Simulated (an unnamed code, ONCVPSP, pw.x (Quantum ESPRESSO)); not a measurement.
# Os: does the ONCV potential hold in the solid?

osmium, optimised norm-conserving Vanderbilt (ONCV), made with ONCVPSP 4.0.1.1 (patched build) (PBE, scalar-relativistic). Core [Xe] 4f14, reference 5d6 6s1.5 6p0.5. Waves: 6s: rc 2.60 bohr, ncon 3, nbas 7, qcut 2.6 1/bohr, 2 projectors, debl 2.3 Ha; 6p: rc 2.85 bohr, ncon 4, nbas 8, qcut 3 1/bohr, 3 projectors, debl 1.5 Ha; 5d: rc 2.05 bohr, ncon 5, nbas 10, qcut 9.1 1/bohr, local. Local part: the d channel. Core correction: Teter function, fcfact 2.5, rcfact 1.5.

Crystal test: sc Os in pw.x 7.5, no spin, 13³ k-points, Fermi–Dirac smearing 0.01 Ry, cutoffs 50/200 Ry. The reference is all-electron LAPW (unnamed code) with the same functional, mesh and smearing; V0 and B0 come from Birch–Murnaghan fits to the pressures at five volumes. Errors are pseudo minus all-electron; Δ is the rms difference of the E(V) curves that follow from these fits, minima aligned, over ±6 % about the mean V0. Mesh and smearing are coarse, so the numbers serve the comparison and aren't converged zero-temperature values; the lattice is a test structure that the element need not adopt.

```
V (Å³/atom)  P all-electron (GPa)  P pseudo (GPa)
     15.904                 15.62            7.71
     16.322                  7.31            0.40
     16.741                  0.11           -5.94
     17.160                 -6.14          -11.45
     17.578                -11.55          -16.22
```

All-electron: a0 = 2.558 Å (V0 = 16.75 Å³/atom), B0 = 267.5 GPa.

Pseudopotential: mean pressure error (GPa): -6.17; a0 (Å): 2.538; a0 error (%): -0.80; B0 error (%): -1.5; Δ (meV/atom): 23.6. The largest radius (2.85 bohr) exceeds half the bond length (2.42 bohr), so the spheres overlap, which is one possible source of error among others. This is a poor potential for the solid. The generator flags a localised state at positive energy (s at 5 eV).

**Question.** At the middle volume, how do free energy and pressure move when the wave cutoff is lowered (ecutrho kept at four times it)?

**Answer.**

```tsv
cutoff (Ry)	shift of F (meV/atom)	shift of P (GPa)
22	+2928.5	-98.96
30	+400.4	-21.67
40	+13.9	-1.47
```

The run at the middle volume (84 k-points, 7 iterations) took about 11 s on one core of a shared host (Neoverse-N1, 64 threads, 124 GiB, load 58).
